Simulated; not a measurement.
Molecular dynamics on a 2×2×2 supercell (16 atoms) of CaSe (zincblende), relaxed with r2SCAN. Forces come from r2SCAN: constant energy and volume (NVE), velocities drawn at 1300 K, steps of 2 fs. Spin polarisation is off, nuclei are classical, and the run is far too short for thermal averages. The structure comes from a prototype and may be hypothetical.

```yaml
crystal:
  lattice:
    - [0.0, 6.5591227423, 6.5591227423]
    - [6.5591227423, 0.0, 6.5591227423]
    - [6.5591227423, 6.5591227423, 0.0]
  atoms:
    - { symbol: Ca, position: [0.0, 0.0, 0.0] }
    - { symbol: Se, position: [0.125, 0.125, 0.125] }
    - { symbol: Ca, position: [0.0, 0.0, 0.5] }
    - { symbol: Se, position: [0.125, 0.125, 0.625] }
    - { symbol: Ca, position: [0.0, 0.5, 0.0] }
    - { symbol: Se, position: [0.125, 0.625, 0.125] }
    - { symbol: Ca, position: [0.0, 0.5, 0.5] }
    - { symbol: Se, position: [0.125, 0.625, 0.625] }
    - { symbol: Ca, position: [0.5, 0.0, 0.0] }
    - { symbol: Se, position: [0.625, 0.125, 0.125] }
    - { symbol: Ca, position: [0.5, 0.0, 0.5] }
    - { symbol: Se, position: [0.625, 0.125, 0.625] }
    - { symbol: Ca, position: [0.5, 0.5, 0.0] }
    - { symbol: Se, position: [0.625, 0.625, 0.125] }
    - { symbol: Ca, position: [0.5, 0.5, 0.5] }
    - { symbol: Se, position: [0.625, 0.625, 0.625] }
kpoints:
  mp_grid: { grid: [2, 2, 2] }
hamiltonian:
  xc: r2scan
scf:
  occupations: { method: fermi_dirac, width: 0.112 }
md:
  ensemble: nve
  temperature: 1300
  timestep: 2.0
  n_steps: 40
  initial_velocities: maxwell_boltzmann
  seed: 7391
```

Command: `dft run input.yaml --threads 4 --pin off --max-ram 3686MiB --backend cpu --events-out ev --progress --plain --runs-dir out`. It ended after 7.6 min on 4 threads of Arm Neoverse N1, with other jobs on the host; peak host memory 3.3 GiB.

```
step  t (fs)  T (K)  free energy F from step 0 (meV/atom)  kinetic energy (meV/atom)  largest force (eV/Å)
   0       0   1300                                   0.0                      157.5                  0.00
   1       2   1294                                   0.7                      156.8                  0.17
   2       4   1276                                   2.9                      154.6                  0.34
   3       6   1246                                   6.5                      151.0                  0.50
   4       8   1206                                  11.4                      146.1                  0.67
   5      10   1156                                  17.5                      140.1                  0.83
   6      12   1098                                  24.6                      133.0                  0.99
   7      14   1032                                  32.5                      125.1                  1.14
   8      16    962                                  41.0                      116.6                  1.29
   9      18    888                                  50.0                      107.6                  1.43
  10      20    812                                  59.2                       98.4                  1.56
  11      22    737                                  68.3                       89.3                  1.68
  12      24    664                                  77.2                       80.5                  1.78
```

The temperature goes from 1300 K to 664 K in 24 fs. The atoms start on their lattice sites with kinetic energy alone, so much of it first passes into potential energy. The conserved energy stays within 0.13 meV an atom. By the last step the atoms have moved 0.17 Å in the root mean square, the drift of the whole cell taken out, 0.26 Å at most. The job's limit cut the run after 12 of 40 steps.

Positions (Å) and forces (eV/Å) at step 12:
```
Ca   0.062  -0.109  -0.066    -0.583   0.536   0.644
Se   1.670   1.523   1.603    -0.055   0.476   0.038
Ca   3.292   3.257  -0.193    -0.710   0.540   1.076
Se   4.837   4.929   1.603     0.309  -0.420  -0.156
Ca   3.414  -0.034   3.206    -0.492   0.603   0.389
Se   4.960   1.735   4.963    -0.166  -0.760   0.045
Ca   6.653   3.216   3.452    -0.833   0.391  -0.862
Se   8.102   4.992   4.799     0.832   0.375   0.470
Ca  -0.165   3.222   3.268     1.084  -0.199   0.242
Se   1.582   4.929   4.980     0.742  -0.777  -0.891
Ca   3.285   6.669   3.066     0.392  -1.118   1.325
Se   4.817   8.181   4.974     0.761  -0.692  -0.452
Ca   3.430   3.234   6.697    -0.924   0.171  -0.898
Se   4.879   4.843   8.229     0.912   0.671  -0.203
Ca   6.802   6.678   6.579    -0.925  -0.252  -0.125
Se   8.236   8.275   8.320    -0.342   0.455  -0.641
```
